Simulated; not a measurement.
## Structure search for Sc₂AlN₃

These are results of an electronic-structure code, DFT PBE, scalar-relativistic, plane waves, PAW, not measurements. All cells share a 420 eV cutoff and Γ-centred k meshes spaced at most about 0.3 Å⁻¹ (about 0.25 or finer for metals, 2π included). Spin is collinear in cells that carry moments; the others ran without spin or lost their moments.

Formation energies are uncorrected and refer to the elements' standard structures at the same level (N₂ as a molecule).

All energies are static (0 K, no zero-point motion). Larger cells and other orderings weren't all tried, so the list isn't exhaustive. Kohn–Sham gaps at this level usually fall short of measured ones. The magnetic state reached may not be the lowest.

Invented guesses were relaxed alike, and ends that match in structure, energy and magnetic state were merged. ΔE counts from the first row. Coordination counts N atoms around Al and Sc (those within 1.25 times the shortest such distance or 1.15 times the sum of covalent radii; a plus sign parts nearer from farther groups; the shortest distance is added where it is long for a bond). The ends were matched against large subsets of the Crystallography Open Database and the Materials Project, so a missing match doesn't prove that a structure is unreported.

```tsv
#	reached from	type and space group	atoms	Å³/atom	coordination	ΔE (meV/atom)	gap on mesh (eV)	moments	in databases
1	Li3PrBi2 type (P-3m1)	P-3m1 (No. 164)	6	10.5	Sc 6, Al 6	0	0.42	none	no match
2	Sc and Al ordered on rock salt sites	Immm (No. 71)	6	10.6	Sc 6, Al 6	36	0.53	none	no match
3	Sc and Al ordered on rock salt sites	I4/mmm (No. 139)	6	10.6	Sc 6, Al 6	47	0.31	none	no match
4	Sc and Al ordered on wurtzite sites	P6_3mc (No. 186)	12	13.1	Sc 4, Al 4	104	3.19	none	no match
5	Sc and Al ordered on zinc blende sites	P3m1 (No. 156)	6	13.3	Sc 4, Al 4	169	2.67	none	no match
6	CeGa2Ni3 type (Cmmm)	Cmmm (No. 65)	6	13.4	Sc 4+2, Al 2	967	0.00	parallel, 0.4 μB	no match
7	Pr3MgAl2 type (P4/mmm)	P4/mmm (No. 123)	6	10.2	Sc 8, Al 8 from 2.3 Å	1152	0.00	none	no match
8	NdB2Rh3 type (P6/mmm)	P6/mmm (No. 191)	6	13.4	Sc 6, Al 12 from 3.2 Å	1227	0.00	none	no match
9	Ba2Si3Au type (P-6m2)	P-6m2 (No. 187)	6	12.5	Sc 6, Al 3	1510	0.00	none	no match
10	random cell	P4/mmm (No. 123)	6	14.4	Sc 4, Al 2	1643	0.00	parallel, 1.2 μB	no match
11	random cell	I4/mmm (No. 139)	6	12.6	Sc 2, Al 4	1894	0.00	none	no match
```

The lowest: Space group P-3m1 (No. 164), trigonal, a = 3.102 Å, c = 7.544 Å. Sc has 6 N at 2.22–2.23 Å, 3 Al at 3.04 Å and 9 Sc at 3.10–3.19 Å; Al is surrounded by 6 N at 2.12 Å and 6 Sc at 3.04 Å; N on a site of symmetry 3m has 3 Al at 2.12 Å and 3 Sc at 2.22 Å; N on a site of symmetry -3m has 6 Sc at 2.23 Å. Its energy over the elements is −1.595 eV/atom. Whether it is stable depends on the other phases of the system, which aren't compared here. An observed structure of this formula, if there is one, may be missing.

```cif
data_structure
_symmetry_space_group_name_H-M 'P-3m1'
_symmetry_Int_Tables_number 164
_cell_length_a 3.1021
_cell_length_b 3.1021
_cell_length_c 7.5443
_cell_angle_alpha 90.000
_cell_angle_beta 90.000
_cell_angle_gamma 120.000
_cell_volume 62.87
loop_
_atom_site_label
_atom_site_type_symbol
_atom_site_symmetry_multiplicity
_atom_site_Wyckoff_symbol
_atom_site_fract_x
_atom_site_fract_y
_atom_site_fract_z
_atom_site_occupancy
Sc1 Sc 2 d 0.33333 0.66667 0.32492 1
Al1 Al 1 a 0.00000 0.00000 0.00000 1
N1 N 2 d 0.33333 0.66667 0.84959 1
N2 N 1 b 0.00000 0.00000 0.50000 1
```

The second: Space group Immm (No. 71), orthorhombic, a = 3.082 Å, b = 4.459 Å, c = 9.227 Å. Sc is surrounded by 6 N at 2.17–2.25 Å, 7 Sc at 3.07–3.12 Å and 5 Al at 3.08–3.11 Å; around Al lie 6 N at 2.11–2.23 Å, 10 Sc at 3.08–3.11 Å and 2 Al at 3.08 Å; N on a site of symmetry mmm is surrounded by 4 Sc at 2.17 Å and 2 Al at 2.23 Å; N on a site of symmetry mm2 is surrounded by 2 Al at 2.11 Å and 4 Sc at 2.23–2.25 Å. Counting N atoms around Al and Sc, the first and the second both have Sc 6, Al 6. Shaken at random and relaxed again, row 1 came back. Shaken at random and relaxed again, row 2 came back. Shaken at random and relaxed again, row 3 came back. Cells without such a test can be saddle points.

Space group Immm (No. 71). a = 3.082 Å, b = 4.459 Å, c = 9.227 Å, α = 90.00°, β = 90.00°, γ = 90.00°
| atom | site | symmetry | x | y | z |
| --- | --- | --- | --- | --- | --- |
| Sc | 4i | mm2 | 0.5000 | 0.5000 | 0.6662 |
| Al | 2c | mmm | 0.5000 | 0.5000 | 0.0000 |
| N | 2b | mmm | 0.5000 | 0.0000 | 0.0000 |
| N | 4j | mm2 | 0.5000 | 0.0000 | 0.6556 |

Some structure types and database cells were kept out of the candidates from the start, so a known form may be missing.
